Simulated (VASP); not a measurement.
# Cs₂AgBiBr₆: convergence, energy difference of two geometries

Cs₂AgBiBr₆, Fm-3m (no. 225), 10 atoms in the cell. SCAN, energy difference of two geometries; PAW potentials Bi_d, Cs_sv, Ag, Br (PBE set). VASP 6.6.1.

Wanted: energy difference within 0.125 meV/atom.

What the run is for: energy difference; Second geometry: volume scaled by 1.04.

The series start from Plane-wave cutoff (eV): 320; k-point mesh: 4 × 4 × 4; Precision mode (PREC): Accurate; Electronic threshold (eV): 1e-6; Aspherical gradient terms in the spheres (LASPH): yes; Electronic algorithm: ALGO=Normal. Each series keeps the choices made before it, and each single choice may use up half of a tolerance. Times cover all steps of a run.

## Plane-wave cutoff (eV)

| Plane-wave cutoff (eV) | Energy difference (meV/atom) | Time (s) |
|---|---|---|
| 200 | 1.26 | 84 |
| 250 | -1.80 | 144 |
| 290 | -1.36 | 158 |
| 320 | -1.40 | 170 |
| 380 | -1.33 | 222 |
| 440 | -1.20 | 313 |
| 520 | -1.47 | 327 |
| 650 (reference) | -1.42 | 946 |

## k-point mesh

| k-point mesh | Energy difference (meV/atom) |
|---|---|
| 1 × 1 × 1 | -31.58 |
| 2 × 2 × 2 | -3.45 |
| 3 × 3 × 3 | -1.43 |
| 4 × 4 × 4 | -1.47 |
| 5 × 5 × 5 | -1.43 |
| 6 × 6 × 6 | -1.44 |
| 7 × 7 × 7 (reference) | -1.43 |

## Precision mode (PREC)

| Precision mode (PREC) | Energy difference (meV/atom) | Time (s) |
|---|---|---|
| SingleN | -1.58 | 77 |
| Normal | -1.41 | 91 |
| Accurate (reference) | -1.43 | 210 |

## Electronic threshold (eV)

| Electronic threshold (eV) | Energy difference (meV/atom) | Time (s) |
|---|---|---|
| 0.001 | -1.43 | 62 |
| 0.0001 | -1.41 | 68 |
| 1e-5 | -1.41 | 72 |
| 1e-6 | -1.41 | 91 |
| 1e-7 (reference) | -1.41 | 95 |

## Aspherical gradient terms in the spheres (LASPH)

| Aspherical gradient terms in the spheres (LASPH) | Energy difference (meV/atom) | Time (s) |
|---|---|---|
| yes | -1.43 | 62 |
| no | -1.40 | 47 |

## Electronic algorithm

| Electronic algorithm | Energy difference (meV/atom) | Time (s) |
|---|---|---|
| ALGO=Normal | -1.43 | 62 |
| ALGO=Fast | -1.42 | 68 |
| ALGO=VeryFast | -1.26 | 81 |
| ALGO=All ISEARCH=1 | -1.41 | 78 |
| ALGO=All ISEARCH=0 | -1.41 | 67 |
| ALGO=Damped TIME=0.4 | -1.42 | 66 |
| ALGO=Damped TIME=0.1 | -1.42 | 106 |
| ALGO=Old Fast | -1.41 | 74 |

## Question

The rows run from the loosest to the tightest (no order: aspherical gradient terms in the spheres, electronic algorithm). For each series: choose the loosest value from which every tighter one stays within half of the tolerance; where there is no order, keep the first row unless others stay within half of the tolerance and take at least 30 % less time, and then take the fastest.

## Answer

- Plane-wave cutoff (eV): 520
- k-point mesh: 3 × 3 × 3
- Precision mode (PREC): Normal
- Electronic threshold (eV): 0.001
- Aspherical gradient terms in the spheres (LASPH): yes
- Electronic algorithm: ALGO=Normal

- Electronic algorithm: all of these runs have EDIFF = 0.001, as chosen above, so part of the differences may be unfinished self-consistency or another electronic state.

## All choices together

| Input | Energy difference (meV/atom) | Time (s) |
|---|---|---|
| the program's defaults (naive) | -3.87 | 12 |
| chosen settings | -1.43 | 62 |
| reference settings throughout | -1.39 | 1999 |

The tolerance is met.

## The input

INCAR:
```
SYSTEM = Cs2AgBiBr6
  METAGGA = SCAN
  ISMEAR = 0
  SIGMA = 0.03
  LWAVE = .False.
  LCHARG = .False.
  ISIF = 2
  PREC = Normal
  LASPH = .True.
  LREAL = .False.
  ALGO = Normal
  EDIFF = 0.001
  NELM = 120
  GGA_COMPAT = .False.
  ENCUT = 520
  EFERMI = MIDGAP
  LMIXTAU = .True.
  KPAR = 2
```

KPOINTS:
```
Automatic mesh
0
Gamma
  3 3 3
  0 0 0
```

POSCAR.step1:
```
Cs2AgBiBr6
1.0
    0.0000000000      5.6161000000      5.6161000000
    5.6161000000      0.0000000000      5.6161000000
    5.6161000000      5.6161000000      0.0000000000
Bi Cs Ag Br
1 2 1 6
Direct
    0.0000000000      0.0000000000      0.0000000000
    0.7500000000      0.7500000000      0.7500000000
    0.2500000000      0.2500000000      0.2500000000
    0.5000000000      0.5000000000      0.5000000000
    0.7494500000      0.7494500000      0.2505500000
    0.2505500000      0.2505500000      0.7494500000
    0.7494500000      0.2505500000      0.2505500000
    0.7494500000      0.2505500000      0.7494500000
    0.2505500000      0.7494500000      0.7494500000
    0.2505500000      0.7494500000      0.2505500000
```

POSCAR.step2:
```
Cs2AgBiBr6
1.0
    0.0000000000      5.6900045278      5.6900045278
    5.6900045278      0.0000000000      5.6900045278
    5.6900045278      5.6900045278      0.0000000000
Bi Cs Ag Br
1 2 1 6
Direct
    0.0000000000      0.0000000000      0.0000000000
    0.7500000000      0.7500000000      0.7500000000
    0.2500000000      0.2500000000      0.2500000000
    0.5000000000      0.5000000000      0.5000000000
    0.7494500000      0.7494500000      0.2505500000
    0.2505500000      0.2505500000      0.7494500000
    0.7494500000      0.2505500000      0.2505500000
    0.7494500000      0.2505500000      0.7494500000
    0.2505500000      0.7494500000      0.7494500000
    0.2505500000      0.7494500000      0.2505500000
```

Commands (each step's output is kept before the next begins):
```
cat potpaw_PBE.64/Bi_d/POTCAR potpaw_PBE.64/Cs_sv/POTCAR potpaw_PBE.64/Ag/POTCAR potpaw_PBE.64/Br/POTCAR > POTCAR
cp POSCAR.step1 POSCAR
mpirun -np 8 vasp_std > vasp.out
cp POSCAR.step2 POSCAR
mpirun -np 8 vasp_std > vasp.out
```

The chosen input took VASP 6.6.1 62 s on 8 cores (Intel Xeon Platinum 8488C (Sapphire Rapids)), a shared host.

## An input that fails: too few bands

VASP's message: The number of bands is not sufficient to hold all electrons. I am sorry, but this calculation does not make sense. If you want to calculate only selected states, you need to set either EFERMI or EREF. EREF specifies around which energy states are supposed to be calculated. I found NBANDS = 42, NELECT = ….

Changes against the starting input:
```
- NELM = 120
- KPAR = 4
+ NELM = 90
+ KPAR = 8
+ NBANDS = 42
```
